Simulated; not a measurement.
# EuBr2 (MoSi2-type structure)

Level of theory: DFT, PBE+U (U_eff = 6 eV on Eu 4f), scalar-relativistic, collinear spin; plane waves to 420 eV with PAW datasets, 8×8×8 k-mesh, Gaussian smearing of 0.05 eV. The datasets are the program's generated set soft_2.

```cif
data_structure
_symmetry_space_group_name_H-M 'I4/mmm'
_symmetry_Int_Tables_number 139
_cell_length_a 3.8530
_cell_length_b 3.8530
_cell_length_c 14.4139
_cell_angle_alpha 90.000
_cell_angle_beta 90.000
_cell_angle_gamma 90.000
_cell_volume 213.99
loop_
_atom_site_label
_atom_site_type_symbol
_atom_site_symmetry_multiplicity
_atom_site_Wyckoff_symbol
_atom_site_fract_x
_atom_site_fract_y
_atom_site_fract_z
_atom_site_occupancy
Eu1 Eu 2 a 0.00000 0.00000 0.00000 1
Br1 Br 4 e 0.00000 0.00000 0.38028 1
```

This is a trial structure made by placing the elements on a prototype's sites, so it needn't be the stable form.

Magnetic state: ferromagnetic, site spin moments Eu 6.94 μB.

The cell above was scaled in volume, and shape and atoms were relaxed at each volume within its symmetry. Energies are counted from the cell above.

The cell is relaxed to zero pressure at this level.

```csv
V (Å³/atom),ΔE (meV/atom),P (GPa),gap on the mesh (eV),largest moment (μB)
34.24,0.5,0.17,2.05,6.93
34.95,?,?,?,?
35.66,0.0,-0.01,2.07,6.93
36.38,0.1,-0.06,2.08,6.93
37.09,0.3,-0.07,2.08,6.93
38.16,0.7,-0.08,2.08,6.93
```

Fill in the withheld row.

ΔE (meV/atom): 0.1, P (GPa): 0.02, gap on the mesh (eV): 2.07, largest moment (μB): 6.93.

Can a bulk modulus be trusted from these points?

No. The energies are smooth (scatter 0.00 meV/atom), but the fit's B0′ of 18.2 is out of the usual range: the curve is too flat or too lopsided over this range, as for soft or weakly bound crystals, and a third-order form can't fix it.

No spin–orbit coupling, a notable omission for heavy elements. The run wasn't fully tested for a lower electronic state. Site moments are of spin, integrated over atomic spheres. The structure is built of weakly bound layers, and this functional has no dispersion term, so their spacing and all that hangs on it (volume, the soft elastic constants, low modes, dielectric constants) are poorly given.

Run times: 6 of the runs behind this (inputs of 3 atoms) took 88 s to 2.9 min of wall time each (median 2 min), on 2 threads of Arm Neoverse N1. Launch command: `dft run input.yaml --threads 2 --pin off --max-ram 2662MiB --backend cpu --events-out ev --progress --plain --runs-dir out`. The hosts were shared, and the program was a development build.
